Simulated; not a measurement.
Method: DFT PBE, scalar-relativistic, plane waves, PAW. All cells share a 420 eV cutoff and Γ-centred k meshes spaced at most about 0.3 Å⁻¹ (about 0.25 or finer for metals, 2π included). No spin polarisation.

Each guess is relaxed in cell and atoms at zero pressure, on a coarse mesh first where it starts far from rest and then on a converged one. The steps can't lower the symmetry of the start, but it can rise. Energies are static (0 K, no zero-point motion).

Two unrelaxed guesses for In2SnTe3:

A.

```yaml
crystal:
  lattice:
    - [4.37807, 0.00000, 0.00000]
    - [0.00000, 4.37807, 0.00000]
    - [0.00000, 0.00000, 9.64529]
  atoms:
    - { symbol: In, position: [0.00000, 0.50000, 0.73150] }
    - { symbol: In, position: [0.50000, 0.00000, 0.26850] }
    - { symbol: Sn, position: [0.00000, 0.00000, 0.00000] }
    - { symbol: Te, position: [0.00000, 0.50000, 0.38350] }
    - { symbol: Te, position: [0.50000, 0.00000, 0.61650] }
    - { symbol: Te, position: [0.50000, 0.50000, 0.00000] }
```

B.

```yaml
crystal:
  lattice:
    - [4.24592, 0.00000, 0.00000]
    - [0.00000, 4.24592, 0.00000]
    - [0.00000, 0.00000, 9.01404]
  atoms:
    - { symbol: In, position: [0.50000, 0.50000, 0.72860] }
    - { symbol: In, position: [0.00000, 0.00000, 0.27024] }
    - { symbol: Sn, position: [0.00000, 0.00000, 0.62515] }
    - { symbol: Te, position: [0.50000, 0.00000, 0.99856] }
    - { symbol: Te, position: [0.00000, 0.50000, 0.99856] }
    - { symbol: Te, position: [0.50000, 0.50000, 0.37889] }
```

Question: Where do they end, and which end is lower?

Answer: A ends lower, by 131 meV/atom. A: P-4m2 at 30.8 Å³/atom → P-4m2 at 33.3 Å³/atom; B: P4mm at 27.1 Å³/atom → P4mm at 34.7 Å³/atom. Counting Te atoms around In and Sn (those within 1.25 times the shortest such distance or 1.15 times the sum of covalent radii; a plus sign parts nearer from farther groups; the shortest distance is added where it is long for a bond; a slash parts the counts of unlike sites), the end of A has In 5, Sn 4 and the end of B has In 5/4+4, Sn 4 from 3.3 Å. End of A. Conventional cell: a = 4.370 Å, c = 10.464 Å. In is surrounded by 5 Te at 3.05–3.13 Å; Sn is surrounded by 4 Te at 3.09 Å; Te on a site of symmetry 2mm has 5 In at 3.05–3.13 Å; 1 more site not described. End of B. Conventional cell: a = 4.453 Å, c = 10.501 Å. In on its first site is surrounded by 1 Te at 3.25 Å, 4 Te at 3.52 Å and 4 Sn at 3.91 Å; around Sn lie 1 In at 3.05 Å, 4 Te at 3.28 Å and 4 In at 3.91 Å; Te on a site of symmetry 2mm has 4 Te at 3.15 Å, 2 In at 3.27 Å and 2 In at 3.52 Å; 2 more sites not described.

Ends held by symmetry can be saddle points. No dispersion correction is applied, so the spacing and binding between layers, chains or molecules are poorly described (P-4m2), and this can change margins and order among such cells. Spin–orbit coupling, which can matter for Te, is left out.
